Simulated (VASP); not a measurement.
# Settings for SiC: infrared activities and static dielectric tensor

SiC, F-43m (no. 216), 2 atoms in the cell. PBEsol, infrared activities and static dielectric tensor; PAW potentials Si, C (PBE set). VASP 6.6.1.

Wanted: optical frequencies within 3 cm⁻¹; ion-clamped dielectric constant, mean within 1 %; static dielectric constant, mean within 3 %; Born charges within 0.03 e.

Geometry: relaxed with this functional.

POSCAR:
```
SiC
1.0
    0.0000000000      2.1790000000      2.1790000000
    2.1790000000      0.0000000000      2.1790000000
    2.1790000000      2.1790000000      0.0000000000
Si C
1 1
Direct
    0.0000000000      0.0000000000      0.0000000000
    0.7500000000      0.7500000000      0.7500000000
```

The series start from k mesh: 10x10x10; Plane-wave cutoff (eV): 520; SCF threshold (eV): 1e-8; Precision mode: Accurate; Projectors in real space: False. Each series keeps the choices made before it, and each single choice may use up half of a tolerance.

## k mesh

| k mesh | Optical frequencies, largest deviation (cm⁻¹) | Ion-clamped dielectric constant, mean | Static dielectric constant, mean | Born charges, largest deviation (e) |
|---|---|---|---|---|
| 6x6x6 | 0.4 | 7.71 | 11.15 | 0.044 |
| 8x8x8 | 0.1 | 7.232 | 10.58 | 0.008 |
| 10x10x10 | 0.0 | 7.11 | 10.45 | 0.002 |
| 12x12x12 | 0.0 | 7.078 | 10.41 | 0.000 |
| 16x16x16 (reference) | 0.0 | 7.068 | 10.4 | 0.000 |

Chosen: 12x12x12, the loosest value from which every tighter one stays within half of the tolerance.

## Plane-wave cutoff (eV)

| Plane-wave cutoff (eV) | Optical frequencies, largest deviation (cm⁻¹) | Ion-clamped dielectric constant, mean | Static dielectric constant, mean | Born charges, largest deviation (e) | Time (s) |
|---|---|---|---|---|---|
| 320 | 4.0 | 7.083 | 10.42 | 0.012 | 58 |
| 400 | 0.3 | 7.077 | 10.41 | 0.001 | 74 |
| 460 | 0.1 | 7.077 | 10.41 | 0.000 | 119 |
| 520 | 0.1 | 7.078 | 10.41 | 0.000 | 118 |
| 600 | 0.1 | 7.077 | 10.41 | 0.000 | 185 |
| 720 (reference) | 0.0 | 7.076 | 10.41 | 0.000 | 189 |

Chosen: 400.

## SCF threshold (eV)

| SCF threshold (eV) | Optical frequencies, largest deviation (cm⁻¹) | Ion-clamped dielectric constant, mean | Static dielectric constant, mean | Born charges, largest deviation (e) | SCF iterations | Time (s) |
|---|---|---|---|---|---|---|
| 1e-5 | 0.0 | 7.077 | 10.41 | 0.001 | 81 | 55 |
| 1e-6 | 0.0 | 7.077 | 10.41 | 0.000 | 93 | 65 |
| 1e-7 | 0.0 | 7.077 | 10.41 | 0.000 | 113 | 69 |
| 1e-8 (reference) | 0.0 | 7.077 | 10.41 | 0.000 | 120 | 74 |

Chosen: 1e-5.

## Precision mode

| Precision mode | Optical frequencies, largest deviation (cm⁻¹) | Ion-clamped dielectric constant, mean | Static dielectric constant, mean | Born charges, largest deviation (e) | SCF iterations | Time (s) |
|---|---|---|---|---|---|---|
| Accurate | 0.0 | 7.077 | 10.41 | 0.000 | 81 | 55 |
| Normal | 0.2 | 7.077 | 10.41 | 0.000 | 81 | 33 |
| Single | 0.1 | 7.077 | 10.41 | 0.000 | 81 | 52 |

Chosen: Normal, the fastest of those that stay within half of the tolerance.

## Projectors in real space

| Projectors in real space | Optical frequencies, largest deviation (cm⁻¹) | Ion-clamped dielectric constant, mean | Static dielectric constant, mean | Born charges, largest deviation (e) | SCF iterations | Time (s) |
|---|---|---|---|---|---|---|
| False | 0.0 | 7.077 | 10.41 | 0.000 | 81 | 33 |
| Auto | 10.0 | 7.077 | 10.32 | 0.000 | 81 | 48 |

Chosen: False; no other choice that stays within half of the tolerance saves 30 % of the time.

## All choices together

| Input | Optical frequencies, largest deviation (cm⁻¹) | Ion-clamped dielectric constant, mean | Static dielectric constant, mean | Born charges, largest deviation (e) | Time (s) |
|---|---|---|---|---|---|
| program defaults, k mesh 6x6x6 (naive) | 8.6 | 7.697 | 11.22 | 0.045 | 8.3 |
| chosen settings | 0.5 | 7.077 | 10.41 | 0.000 | 33 |
| reference settings throughout | 0.0 | 7.066 | 10.4 | 0.000 | 392 |

The tolerance is met.

Values of the reference run: Optical frequencies: 787.2, 787.2, 787.2 cm⁻¹.

## The input

INCAR:
```
PREC     = Normal         # precision mode
ENCUT    = 400            # plane-wave cutoff, eV
EDIFF    = 1E-5           # SCF threshold, eV
ISMEAR   = 0              # smearing method
SIGMA    = 0.02           # smearing width, eV
LREAL    = False          # projectors in reciprocal space
LASPH    = True           # aspherical terms in the spheres
ALGO     = Normal         # electronic algorithm
NELM     = 120            # most SCF steps
LWAVE    = False          # write WAVECAR
LCHARG   = False          # write CHGCAR
GGA      = PS             # functional
IBRION   = 8              # ionic algorithm
NSW      = 1              # ionic steps
LEPSILON = True           # dielectric tensor by DFPT
KPAR     = 2             
```

KPOINTS:
```
Automatic mesh
0
Gamma
  12 12 12
  0 0 0
```

Commands:
```
cat potpaw_PBE.64/Si/POTCAR potpaw_PBE.64/C/POTCAR > POTCAR
mpirun -np 2 vasp_std > vasp.out
```

Limits: differences of forces, stresses or dipoles magnify SCF noise, so a threshold of 1e-7 eV is safer than a looser one that happens to pass; the cell was relaxed beforehand at a higher cutoff and on a dense mesh; whether these settings would do for relaxing it wasn't tried.

The chosen input took VASP 6.6.1 33 s on 2 cores (AMD EPYC 7R13 (Zen 3)), a shared host.

## An input that fails: wide smearing on an insulator

It runs to its end, but against the unchanged starting input it is off by 41.2 cm⁻¹ in the optical frequencies, 205 % in the ion-clamped dielectric constant, mean, 142 % in the static dielectric constant, mean, 0.024 e in the Born charges.

Changes against the starting input:
```
- ISMEAR = 0
- SIGMA = 0.02
+ ISMEAR = -1
+ SIGMA = 1.0
```
